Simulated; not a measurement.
Relaxing an invented Be₂CdTe₃ structure

Computed with DFT PBE, scalar-relativistic, plane waves, PAW. Cutoff 420 eV, Gaussian smearing, Γ-centred meshes. Cell and atoms relax first on a coarse mesh, the cell is then made exact in the group found at 0.06 to 0.08 Å, and last on a converged mesh; the steps can't lower the symmetry of their start. No spin polarisation.

This trial cell of Be₂CdTe₃ was written down by chemical analogy (Cmc2_1, No. 36). Its size is a guess.

```
Be Cd Te
1.0
     6.05000   -3.49000    0.00000
     6.05000    3.49000    0.00000
     0.00000    0.00000    6.58000
Be Cd Te
4 2 6
Direct
  0.17000 0.49000 0.00000
  0.49000 0.17000 0.50000
  0.83000 0.51000 0.50000
  0.51000 0.83000 0.00000
  0.17000 0.83000 0.49000
  0.83000 0.17000 0.99000
  0.16000 0.54000 0.39000
  0.46000 0.84000 0.39000
  0.88000 0.12000 0.36000
  0.54000 0.16000 0.89000
  0.84000 0.46000 0.89000
  0.12000 0.88000 0.86000
```

The zero of energy is the elements' standard structures at the same level; no fitted shifts are applied.

**Question.** Which structure results?

**Answer.** The symmetry stays Cmc2_1 (No. 36). The volume per atom grows by 14.2 %, from 23.2 to 26.4 Å³. The shortest distance goes from 2.16 Å (Cd–Te) to 2.46 Å (Be–Te). The end is written in a standard setting, so origin, axes and order of atoms can differ from the start's. Conventional cell: a = 12.614 Å, b = 7.297 Å, c = 6.893 Å. Be has 4 Te at 2.46–2.48 Å; Cd is surrounded by 4 Te at 2.84–2.85 Å; Te on a site of symmetry 1 is surrounded by 3 Be at 2.46–2.48 Å and 1 Cd at 2.85 Å; Te on a site of symmetry m has 2 Be at 2.46 Å and 2 Cd at 2.84–2.85 Å.

```
Be Cd Te
1.0
     6.30712   -3.64833    0.00000
     6.30712    3.64833    0.00000
     0.00000    0.00000    6.89270
Be Cd Te
4 2 6
Cartesian
  4.1371 -1.1617 3.4439
  4.1371 1.1617 6.8902
  8.4772 1.1617 6.8902
  8.4772 -1.1617 3.4439
  6.3071 -2.3753 0.0012
  6.3071 2.3753 3.4476
  3.9540 -1.0925 0.9670
  8.6603 -1.0925 0.9670
  6.3071 2.1367 0.6201
  3.9540 1.0925 4.4133
  8.6603 1.0925 4.4133
  6.3071 -2.1367 4.0665
```

**Question.** How does it come out in energy, and is it a metal?

**Answer.** The formation energy is −0.371 eV/atom. The gap on the 4×4×4 mesh of the 12-atom cell is 1.95 eV.

Whether it is stable depends on the other phases of the system, which aren't compared here.

The last run used Gaussian smearing of 0.02 eV. These runs have no spin–orbit coupling, which can matter for Te. Kohn–Sham gaps at this level usually fall short of measured ones. The missing spin–orbit coupling can work the other way here. The reference form of Te is held partly by dispersion forces, which this level lacks. A later test with randomly moved atoms came back to the same energy, though modes that don't fit the test's cell weren't probed.

Of two of the runs behind this (PBE cell relaxation; inputs of 12 atoms), the shorter took 3.2 min of wall time and the longer 5.3 min, on one thread of Arm Neoverse V2. Launch command: `dft run input.yaml --threads 1 --pin off --max-ram 2560MiB --backend cpu --events-out ev --progress --plain --runs-dir out`. The hosts were shared, so the times are rough. The program was a development build.
